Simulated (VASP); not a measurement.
Crystal: Rh (an interface model).

```
CELL_PARAMETERS angstrom
2.70764 0.00000 0.00000
-1.35382 2.34488 0.00000
0.00000 0.00000 24.33023
ATOMIC_POSITIONS crystal
Rh 0.00000 0.00000 0.00034
Rh 0.33333 0.66667 0.09104
Rh 0.66667 0.33333 0.18172
Rh 0.00000 0.00000 0.27271
Rh 0.33333 0.66667 0.36362
Rh 0.66667 0.33333 0.45455
Rh 0.00000 0.00000 0.54547
Rh 0.33333 0.66667 0.63638
Rh 0.66667 0.33333 0.72737
Rh 0.00000 0.00000 0.81805
Rh 0.33333 0.66667 0.90875
```

The cell was built by a generator and needn't be a form met in nature.

Base run:

| Item | Value |
| --- | --- |
| Program | VASP 6.6.1 |
| Functional | PBE |
| Potentials or basis | VASP PAW PBE potentials, release 64 (Rh_pv) |
| Cutoff | 520 eV |
| k mesh | 20 × 20 × 4 |
| Occupations | methfessel-paxton, width 0.1 eV |
| Spin | no spin polarisation |

Its results: band gap on the k mesh none (metal or under the smearing width); pressure 0.1 GPa; largest force 0.007 eV/Å.

**Question.** After a change of settings the same cell gave: band gap on the k mesh none (metal or under the smearing width); pressure 0.7 GPa; largest force 0.090 eV/Å. Which change was it?
A. k mesh from 20 × 20 × 4 to 6 × 6 × 1
B. occupations from methfessel-paxton, width 0.1 eV to gaussian, width 0.6 eV
C. dispersion from none to D3(BJ)

**Answer.** A.

Caveats: some runs use coarse meshes.

Not every run made on this cell is shown here.

Wall-clock times with 11 atoms in the input: PBE+D3(BJ) single point, 14 min; PBE single point (4 runs), 73 s to 42 min each. They ran on 4 MPI ranks of Intel Xeon Platinum 8488C (Sapphire Rapids). Launch command: `mpirun -np 4 vasp_std > vasp.out`. The times give a sense of scale, and aren't a controlled comparison. The hosts were shared, so the times are rough.
